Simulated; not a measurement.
Cu₂S in the antifluorite structure, relaxed with r2SCAN in a plane-wave code. The symmetry is Fm-3m (No. 225, cubic); a = 5.529 Å in the conventional setting, 14.09 Å³ an atom. Around S lie 8 Cu at 2.39 Å; around Cu lie 4 S at 2.39 Å.

The axes x, y and z are those of this cell:
```yaml
crystal:
  lattice:
    - [0.00000, 2.76458, 2.76458]
    - [2.76458, 0.00000, 2.76458]
    - [2.76458, 2.76458, 0.00000]
  atoms:
    - { symbol: S, position: [0.00000, 0.00000, 0.00000] }
    - { symbol: Cu, position: [0.25000, 0.25000, 0.25000] }
    - { symbol: Cu, position: [0.75000, 0.75000, 0.75000] }
```

Unstrained: The HSE06 gap is direct at Γ: 0.345 eV. Meshes: HSE06 6×6×6. Strains are changes of length per length, and xy shears are angles. After each strain the atoms were relaxed again with r2SCAN within the symmetry that the strain leaves, so tilts or polar shifts that break it weren't tested; points keep the names that they have in the unstrained zone. The calculation is spin-unpolarised, and the structure need not be a phase that has been made.

Q: Estimate what isotropic -5.0 % on every length does to the gap.

A: HSE06: the gap goes from 0.345 to 0.656 eV (+0.311 eV).

Q: Apply xy shear, engineering strain (angle) -5.0 %. How far does the gap move, against the unstrained cell?

A: HSE06: the gap goes from 0.345 to 0.301 eV (-0.044 eV); with HSE06 the top three valence levels at Γ, degenerate before, become 1+1+1 from the top over 21 meV.

Q: Estimate what uniaxial -3.0 % along [111], other directions held does to the gap.

A: HSE06: the gap goes from 0.345 to 0.382 eV (+0.037 eV).

Q: For epitaxial -3.0 % in the xy plane, how far does the free direction move, and what happens to the gap?

A: The normal strain at zero normal stress is +5.06 %, 1.69 of the in-plane strain with the sign turned. HSE06: the gap goes from 0.345 to 0.278 eV (-0.067 eV); with HSE06 the top three valence levels at Γ, degenerate before, become 2+1 from the top over 456 meV.

Q: For epitaxial +1.0 % in the xy plane, how far does the free direction move, and what happens to the gap?

A: The normal strain at zero normal stress is -1.57 %, 1.57 of the in-plane strain with the sign turned. HSE06: the gap goes from 0.345 to 0.261 eV (-0.084 eV); with HSE06 the top three valence levels at Γ, degenerate before, become 1+2 from the top over 125 meV.

The meshes of the hybrids are coarse, so their gaps aren't converged to the digits shown.

The splittings at Γ are without spin-orbit coupling, which regroups them where it is of like size or larger.

Cost: 6 timed runs behind this (HSE06 single point; inputs of 3 atoms) took 1.8 to 3 min of wall time each (median 2.8 min), on 2 threads (processor not recorded). The program was a development build.
